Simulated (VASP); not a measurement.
Crystal: BiTeI.

```
Bi Te I
1.0
     4.33920    0.00000    0.00000
    -2.16960    3.75786    0.00000
     0.00000    0.00000    6.85400
Bi Te I
1 1 1
Direct
  0.00000 0.00000 0.92134
  0.66667 0.33333 0.68688
  0.33333 0.66667 0.21109
```

The cell was built by a generator and needn't be a form met in nature.

```yaml
Program: VASP 6.6.1
Task: relaxation of the atoms
Functional: PBEsol
Potentials_or_basis: VASP PAW PBE potentials, release 64 (Bi_d, Te, I)
Cutoff: 420 eV
k_mesh: 8 × 8 × 6
Occupations: gaussian, width 0.02 eV
Spin: non-collinear spin, zero start, spin-orbit coupling
Starting_moments: "[[0.0, 0.0, 0.0], [0.0, 0.0, 0.0], [0.0, 0.0, 0.0]] μB"
```

At the start: pressure 2.2 GPa; volume 37.25 Å³/atom.

Problem. Where does the relaxation end?

Solution. Over 11 steps the energy falls by 23.8 meV/atom; space group P3m1 (No. 156, to 0.05 Å); moment 0.00 μB per cell.

The path:
```tsv
step	energy change (eV)	largest force (eV/Å)	pressure (GPa)
1	0.0000	0.7555	2.20
2	-0.0341	0.4355	1.50
3	-0.0549	0.3736	0.50
4	-0.0668	0.1762	0.25
5	-0.0712	0.0341	0.01
6	-0.0712	0.0315	0.02
7	-0.0713	0.0090	-0.03
8	-0.0713	0.0070	-0.05
9	-0.0713	0.0044	-0.05
10	-0.0713	0.0065	-0.05
11	-0.0713	0.0005	-0.06
```

Final structure:
```
Bi Te I
1.0
     4.33920    0.00000    0.00000
    -2.16960    3.75786    0.00000
     0.00000    0.00000    6.85400
Bi Te I
1 1 1
Direct
  0.00000 0.00000 0.92059
  0.66667 0.33333 0.66972
  0.33333 0.66667 0.22899
```

Caveat: the PAW data sets were made with another functional, which shifts forces and pressure a little; this functional lacks dispersion, which binds the layers, so the pressure and a relaxed spacing across them are unreliable.

Timing: the PBEsol relaxation with spin-orbit coupling behind this (3 atoms in its input) took 53 min of wall time on one MPI rank of Intel Xeon 6975P-C (Granite Rapids). Launch command: `mpirun -np 1 vasp_ncl > vasp.out`. The host was shared with other jobs.
